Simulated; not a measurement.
Two states of FeSb

```
CELL_PARAMETERS angstrom
2.76571 2.76571 0.00000
-2.76571 2.76571 0.00000
0.00000 0.00000 5.53142
ATOMIC_POSITIONS crystal
Fe 0.00000 0.00000 0.00000
Fe 0.50000 0.50000 0.50000
Sb 0.00000 0.00000 0.50000
Sb 0.50000 0.50000 0.00000
```

The numbers come from plane-wave PAW DFT: PBE, with U_eff = 6.71 eV on Fe d (all-electron-ortho-atomic projectors), 420 eV, 6×6×4 Γ-centred k points, fermi-dirac occupations (width 0.06 eV). Nothing was relaxed.

State A: Fe1 up, Fe2 up (collinear spin). State B: Fe1 up, Fe2 down (collinear spin).

Q: Which state is lower, and how do they differ?

A: State A is lower by 9.5 meV an atom at zero smearing; in free energy at this smearing B lies +7.7 meV an atom from A. So small a gap isn't resolved on this mesh where a state is a metal.

```json
{"state": "A", "free energy (meV/atom)": "0.0", "largest moment in a small sphere (μB)": "3.03", "net moment (μB/cell)": "6.45", "gap on mesh (eV)": "metal", "pressure (GPa)": "7.5", "largest force (eV/Å)": "0.00"}
{"state": "B", "free energy (meV/atom)": "7.7", "largest moment in a small sphere (μB)": "3.00", "net moment (μB/cell)": "0.00", "gap on mesh (eV)": "metal", "pressure (GPa)": "7.4", "largest force (eV/Å)": "0.00"}
```

Origin: a known structure type with other elements, at an estimated volume, so it need not be a known compound.

Of two timed runs behind this (inputs of 4 atoms), the shorter took 43 s of wall time and the longer 46 s, on one thread (processor not recorded). The program was a development build.
